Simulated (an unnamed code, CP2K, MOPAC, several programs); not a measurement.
Energy against volume for AlP built on the wurtzite prototype, at fixed shape and fractional coordinates, computed by several methods (PBE and r2SCAN, where shown, with plane waves in the unnamed code); the cell shown is that of r2SCAN. With free coordinates or axes held, a curve is too stiff, and on another method's shape its minimum isn't the method's own volume. The symmetry is P6_3mc (No. 186, hexagonal); conventional cell a = 3.867 Å, c = 6.352 Å, 20.56 Å³ an atom. Around Al lie 4 P at 2.37–2.38 Å; around P lie 4 Al at 2.37–2.38 Å. (Calculated; spin-unpolarised; the phase may be known or hypothetical.) Energies count from each curve's lowest point; fits are third-order Birch-Murnaghan.

```yaml
crystal:
  lattice:
    - [3.86657, 0.00000, 0.00000]
    - [-1.93328, 3.34855, 0.00000]
    - [0.00000, 0.00000, 6.35211]
  atoms:
    - { symbol: Al, position: [0.33333, 0.66667, 0.00016] }
    - { symbol: Al, position: [0.66667, 0.33333, 0.50016] }
    - { symbol: P, position: [0.33333, 0.66667, 0.37484] }
    - { symbol: P, position: [0.66667, 0.33333, 0.87484] }
```

PBE/DZVP (CP2K), on the shape of the cell shown:

| V (Å³/atom) | E (meV/atom) |
| --- | --- |
| 18.094 | 123.44 |
| 19.327 | 34.00 |
| 20.561 | 0.00 |
| 21.794 | 7.05 |
| 23.028 | 44.44 |

V₀ = 20.92 Å³ an atom and B₀ = 82 GPa.

r2SCAN, on the shape of its own relaxed cell:
```tsv
V (Å³/atom)	E (meV/atom)
19.327	23.41
19.944	5.61
20.561	0.00
21.178	4.87
21.794	18.73
```
V₀ = 20.57 Å³ an atom and B₀ = 90 GPa.

Task: PM7 (MOPAC), on the shape of the cell shown, as a cluster of 72 atoms at the zone centre, gives

| V (Å³/atom) | E (meV/atom) |
| --- | --- |
| 18.094 | 228.37 |
| 19.327 | 50.83 |
| 20.561 | 0.00 |
| 21.794 | 29.76 |
| 23.028 | 109.85 |

What equilibrium volume and bulk modulus follow?

Result: V₀ = 20.63 Å³ an atom and B₀ = 168 GPa.

Task: light PBE (260 eV and a coarse mesh), on the shape of the cell shown, gives

| V (Å³/atom) | E (meV/atom) |
| --- | --- |
| 18.916 | 56.88 |
| 19.738 | 16.80 |
| 20.561 | 0.00 |
| 21.383 | 1.29 |
| 22.206 | 17.35 |
| 23.028 | 44.84 |

What equilibrium volume and bulk modulus follow?

Result: V₀ = 20.89 Å³ an atom and B₀ = 82 GPa.

Task: PBE/SZV (CP2K), on the shape of the cell shown, gives
```
V (Å³/atom)  E (meV/atom)
     18.094        223.01
     19.327         90.75
     20.561         21.72
     21.794          0.00
     23.028         13.77
```
What equilibrium volume and bulk modulus follow?

Result: V₀ = 21.88 Å³ an atom and B₀ = 80 GPa.

Wall time of the runs, where recorded: PBE single point in the unnamed code (6 runs, 4 atoms), 0.44 to 0.64 s each on 2 threads; r2SCAN single point in the unnamed code (5 runs, 4 atoms), 2.6 to 2.9 s each on 2 threads. They ran on Arm Neoverse V2. The times give a sense of scale. The hosts were shared, so the times are rough. The unnamed code was a development build.
